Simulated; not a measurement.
In LaS (rock salt type) the La atom of the primitive cell, with all its periodic images, is moved by 0.06 Å along [111].

```
CELL_PARAMETERS angstrom
0.00000 2.94000 2.94000
2.94000 0.00000 2.94000
2.94000 2.94000 0.00000
ATOMIC_POSITIONS crystal
La 0.00589 0.00589 0.00589
S 0.50000 0.50000 0.50000
```

Computed with HSE06, plane waves, PAW datasets (generated soft set 1).

Cutoff 420 eV; exchange singularity: Wigner-Seitz; k-mesh 4×4×4 Γ-centred; Fermi–Dirac smearing of 0.1 eV; no spin polarisation; no spin–orbit coupling.

Question: What force results?

Answer: The force on it along the displacement is -0.3814 eV/Å, a force constant of 6.36 eV/Å².

```tsv
atom	Fx (eV/Å)	Fy (eV/Å)	Fz (eV/Å)
La1	-0.2202	-0.2202	-0.2202
S2	0.2202	0.2202	0.2202
```

The k-mesh is coarse, so these values belong to this mesh and can lie far from the converged ones.
